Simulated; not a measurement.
## Notes on VH₂

```yaml
crystal:
  lattice:
    - [0.00000, 2.16342, 2.16342]
    - [2.16342, 0.00000, 2.16342]
    - [2.16342, 2.16342, 0.00000]
  atoms:
    - { symbol: V, position: [0.00000, 0.00000, 0.00000] }
    - { symbol: H, position: [0.25000, 0.25000, 0.25000] }
    - { symbol: H, position: [0.75000, 0.75000, 0.75000] }
```

The numbers come from plane-wave PAW DFT: PBE, spin-orbit coupling, 420 eV, 11×11×11 Γ-centred k points, fermi-dirac occupations (width 0.0389 eV). Nothing was relaxed.

The state carries no moments; the state need not be the lowest.

Question: What is the formation energy?

Answer: -0.19 eV an atom against the elements' usual phases (free molecules for gases, crystals otherwise, with no correction for O₂ or N₂), so it is bound against them; other compounds may still compete. Relaxing would lower it.

Question: What does the stress say?

Answer: The pressure is -12.2 GPa (compression positive), so with the atoms held at these fractions the cell would first shrink.

Question: What happens at the Fermi level?

Answer: It is a metal, with about 1.7 states/eV a cell as the mean within 0.25 eV of the Fermi level, mostly V d (98 %).

Question: How is the charge shared?

Answer: Bader charges in e: V +1.21, H -0.60. In the mean V gives up most and H takes most.

Origin: a known structure type with other elements, at an estimated volume, so it need not be a known compound. Caveats: no spin polarisation, so a magnetic state may lie lower.

Timing: the run behind this (3 atoms in its input) needed 11 s of wall time on 2 threads (processor not recorded). The program was a development build.
